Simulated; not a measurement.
Relaxed sheet of LaSCl:

```
La S Cl
1.0
     4.32971    0.00000    0.00000
    -2.16486    3.74964    0.00000
     0.00000    0.00000   32.00000
La S Cl
1 1 1
Cartesian
  0.0000 0.0000 16.1507
  0.0000 2.4998 17.3305
  2.1649 1.2499 14.5188
```

Level of theory: DFT PBE+D3(BJ), scalar-relativistic, plane waves, PAW. Settings: cutoff 420 eV, Γ-centred mesh 6×6×1 on the computed 3-atom cell, Gaussian smearing of 0.02 eV; no spin polarisation. The sheet is isolated along c (Coulomb cut-off).

Atoms relax at each strain; gaps are the least on the k mesh and, where one was run, the band path; stress is positive in compression. Unstrained, the thickness is 2.812 Å; its gap was read on the k mesh alone and doesn't compare with the rows, so it is left out.

**Question.** How does it respond to strain along x (y held)?

**Answer.** 
```csv
strain (%),ΔE (meV/cell),σxx (N/m),σyy (N/m),gap,thickness (Å)
-2,7.5,0.75,0.22,3.51 eV,2.866
+2,7.1,-0.70,-0.21,3.51 eV,2.759
+5,43.5,-1.68,-0.51,3.47 eV,2.683
```

Spin-orbit coupling is left out, which matters for the bands of heavy elements. Empty f levels come out too low without a Hubbard U and can form the conduction band's edge or flat bands above it. The sheet is a generated trial structure of the 1T type, which may not exist.

The stresses at ±2 % give C11 = 36 N/m along the strain and C12 = 11 N/m across it. The energy's curvature, (ΔE₊ + ΔE₋)/(ε²·A) with A = 16.23 Å², gives 36 N/m for C11.

Wall-clock times with 3 atoms in the input, where recorded: PBE+D3(BJ) cell relaxation, 9.9 s; PBE+D3(BJ) relaxation (3 runs), 32 to 39 s each. They ran on 2 threads of AMD EPYC 7R43 (Zen 3). Launch command: `dft run input.yaml --threads 2 --pin off --max-ram 5632MiB --backend cpu --events-out ev --progress --plain --runs-dir out`. Each time covers all that its run computed. The hosts were shared with other jobs. The program was a development build.
